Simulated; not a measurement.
input.yaml

```yaml
crystal:
  lattice:
    - [0.0, 3.7309242176, 3.7309242176]
    - [3.7309242176, 0.0, 3.7309242176]
    - [3.7309242176, 3.7309242176, 0.0]
  atoms:
    - { symbol: Cs, position: [0.0, 0.0, 0.0] }
hamiltonian:
  xc: lda
  pseudopotentials:
    kind: paw
    paw:
      Cs: "pseudopotentials/Cs.paw"
basis:
  ecutwfc: 420
  fft_grid_basis: typed
kpoints:
  mp_grid: { grid: [9, 9, 9], shift: [0, 0, 0] }
magnetization:
  spin_polarized: false
scf:
  occupations: { method: fermi_dirac, width: 0.1 }
  lower_state_search: "off"
output:
  stress: true
  write_density: true
  write_potential: true
  elf: true
  volumetric_format: npy
```

and its output:

```
Warning: the record states the generating functional pbe (its physics header spells it `PBE`), which answers neither for hamiltonian.xc's functional nor for the lda family's — results may be inconsistent (PPs are generated against a specific XC)
Engine: dft, aarch64-unknown-linux-gnu
Pseudopotentials: kind: paw
Pseudopotential: Cs, paw, valence charge 9, recommended cutoff 420 eV (normal) 
Functional definition: SPW92
  exchange = slater_x
  correlation = pw_c
Crystal: 1 atoms, lattice volume = 103.867 Å³
Basis set: ecut = 420 eV, 2085 PW (Γ)
Bands: 9, of which v1, the nominal top of the filled ones, is band 5 counted from 1 (4 counted from 0)
Symmetry: 48 space group operations
Space group: Fm-3m (ITA 225), of the structure as read, at distance tolerance 4.7e-5 Å
k-points: 35 of 729
Non-local potential: Cs, projectors of the file, l = 0: 3, l = 1: 2, l = 2: 2, l = 3: 2
PAW form: soft (Blöchl's): semilocal exchange-correlation on the pseudo side does not see the compensation charge
PAW frozen core: Cs, regenerated for the run's functional, and the local potential with it (the file was generated under x = pbe(κ = 0.804, μ = 0.2195149727645171), c = pbe(β = 0.06672455060314922))
PAW one-centre angular grid: Cs, 194 points (default); XC on 64 Gauss nodes
Initial density: superposition of atomic densities (neutral atoms: chi_scale 0, normalization atom), corrected by the library's trained network
Initial wavefunctions: pseudopotential atomic-orbital guess
Functional: x = slater, c = lda
SCF iter   1: F=—  HF=-5504.884283 eV  |F-HF|=—  |Δ(HF+E_count)|=         —  Δρ=1.94e-3  dr2=2.40e-3  ethr=1.77e-3  ⟨swp⟩=5.7  Hψ=2532  notcnv=0
SCF iter   2: F=—  HF=-5504.883741 eV  |F-HF|=—  |Δ(HF+E_count)|=   5.42e-4  Δρ=1.06e-3  dr2=7.91e-4  ethr=2.66e-5  ⟨swp⟩=2.7  Hψ=754  notcnv=0
SCF iter   3: F=—  HF=-5504.883782 eV  |F-HF|=—  |Δ(HF+E_count)|=   4.05e-5  Δρ=1.77e-4  dr2=6.89e-5  ethr=8.79e-6  ⟨swp⟩=2.7  Hψ=473  notcnv=0
SCF iter   4: F=—  HF=-5504.883812 eV  |F-HF|=—  |Δ(HF+E_count)|=   3.06e-5  Δρ=7.47e-5  dr2=1.34e-5  ethr=7.65e-7  ⟨swp⟩=1.7  Hψ=338  notcnv=0
SCF iter   5: F=—  HF=-5504.883816 eV  |F-HF|=—  |Δ(HF+E_count)|=   3.93e-6  Δρ=3.02e-5  dr2=2.12e-6  ethr=1.49e-7  ⟨swp⟩=1.6  Hψ=336  notcnv=0
SCF iter   6: F=-5504.883817 eV  HF=-5504.883817 eV  |F-HF|=2.39e-8  |Δ(HF+E_count)|=   3.81e-7  Δρ=4.44e-6  dr2=3.05e-8  ethr=1.11e-9  ⟨swp⟩=7.3  Hψ=2017  notcnv=0
SCF 1 converged in 6 iterations: F = -5504.883817 eV  dr2 = 3.05e-8
SCF converged after 6 iterations
Free energy (F): -5504.883817 eV
Harris-Foulkes:  -5504.883817 eV  (|F-HF|=2.39e-8)
Internal energy: -5504.845108 eV  (E = F + TS)
E sigma→0 (E₀):  -5504.864463 eV
Entropy (-TS):   -0.038708 eV (-38.708 meV/atom)
Fermi energy:    2.443459 eV
--- Per-component energies (eV) ---
  E_band       = -89.635375
  E_kinetic    = 141.092836
  E_local      = -377.139752  (includes V_loc(G=0)·N_el)
  E_nonlocal   = 32.738998
  E_hartree    = 130.819043
  E_xc         = -171.291302
  E_vxc        = -124.632017  (∫ρ·V_xc dr)
  E_paw        = -4903.002595  (= ΣΔE_a)
  E_vpaw       = -23.330999  (= ΣTr[D̂ρ^β])
  E_aug_tail   = -0.000001  (compensation charges beyond the density's cutoff)
  E_ewald      = -358.332892
  E_core_change = 0.270556  (= ΣΔE_core)
  E_smearing   = -0.038708  (= −TS)
  E_closure    = 0.000000  (closes the sum)
  Σ components = -5504.883817   (vs F -5504.883817, Δ=0.00e0)
--- Stress (GPa, compression-positive) ---
       -0.168291       0.000000       0.000000
        0.000000      -0.168291       0.000000
       -0.000000      -0.000000      -0.168291
  P = ⅓ Tr σ = -0.1683 GPa (-1.683 kbar)
--- Band table (eV; the first three rows and the last of 35) ---
  k-point 0: bands = ["-21.3914", "-8.0387", "-8.0387", "-8.0387", "0.6498", "4.9022", "4.9022", "4.9022", "6.0864"]
  k-point 1: bands = ["-21.3902", "-8.0628", "-8.0418", "-8.0418", "0.7939", "4.6563", "4.9660", "4.9660", "5.9672"]
  k-point 2: bands = ["-21.3873", "-8.1223", "-8.0497", "-8.0497", "1.1953", "4.1955", "5.0192", "5.0192", "5.9273"]
  k-point 34: bands = ["-21.3784", "-8.1794", "-8.1546", "-8.1067", "3.1374", "3.6610", "3.6651", "4.8136", "6.7586"]
```

The run behind this took 1.5 s on 2 threads (processor not recorded). The program was a development build.
